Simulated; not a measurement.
**What a trial cell of BeZn2Se3 relaxes into**

All numbers below come from DFT PBE, scalar-relativistic, plane waves, PAW. Cutoff 420 eV, Gaussian smearing, Γ-centred meshes. Cell and atoms relax first on a coarse mesh, the cell is then made exact in the group found at 0.06 to 0.08 Å, and last on a converged mesh; the steps can't lower the symmetry of their start. No spin polarisation.

This trial cell of BeZn2Se3 was written down by chemical analogy (P3m1, No. 156). Its size is a guess.

```
CELL_PARAMETERS angstrom
3.85000 0.00000 0.00000
-1.92500 3.33420 0.00000
0.00000 0.00000 9.44000
ATOMIC_POSITIONS crystal
Be 0.00000 0.00000 0.00000
Zn 0.33333 0.66667 0.33333
Zn 0.66667 0.33333 0.66667
Se 0.00000 0.00000 0.25000
Se 0.66667 0.33333 0.91667
Se 0.33333 0.66667 0.58333
```

Energies over the elements count from the elements' standard structures at the same level, with no fitted energy shifts.

Question: Where does the relaxation end?

Answer: The symmetry stays P3m1 (No. 156). The volume per atom grows by 6.3 %, from 20.2 to 21.5 Å³. The shortest distance goes from 2.36 Å (Be–Se and Zn–Se) to 2.23 Å (Be–Se). Conventional cell: a = 3.925 Å, c = 9.653 Å. Be is surrounded by 4 Se at 2.23–2.36 Å; Zn on its first site has 4 Se at 2.44–2.46 Å; around Zn on its second site lie 4 Se at 2.44–2.47 Å; around Se on its first site lie 1 Be at 2.23 Å and 3 Zn at 2.44 Å; Se on its second site has 3 Be at 2.36 Å and 1 Zn at 2.47 Å; 1 more site not described.

```xyz
6
Lattice="3.9247 0.0000 0.0000 -1.9624 3.3989 0.0000 0.0000 0.0000 9.6529" Properties=species:S:1:pos:R:3 pbc="T T T"
Be    0.0000    0.0000    0.0131
Zn    0.0000    2.2660    3.1501
Zn    1.9624    1.1330    6.5281
Se    0.0000    0.0000    2.2409
Se    1.9624    1.1330    9.0017
Se    0.0000    2.2660    5.6116
```

Question: How does it come out in energy, and is it a metal?

Answer: The formation energy is −0.700 eV/atom. The gap on the 12×12×4 mesh of the 6-atom cell is 1.75 eV.

The last run used Gaussian smearing of 0.02 eV. Kohn–Sham gaps at this level usually fall short of measured ones. The reference form of Se is held partly by dispersion forces, which this level lacks. A structure relaxed within its symmetry needn't be a true minimum. Another cell of the same search, in Cmc2_1, lies 28 meV/atom lower, so this cell isn't the stable form at this level.

Cost: 3 of the runs behind this (PBE cell relaxation; inputs of 6 to 12 atoms) took 8.7 s to 2.7 min of wall time each, on one thread of AMD EPYC 9R45 (Zen 5). Launch command: `dft run input.yaml --threads 1 --pin off --max-ram 2560MiB --backend cpu --events-out ev --progress --plain --runs-dir out`. The hosts were shared with other jobs. The program was a development build.
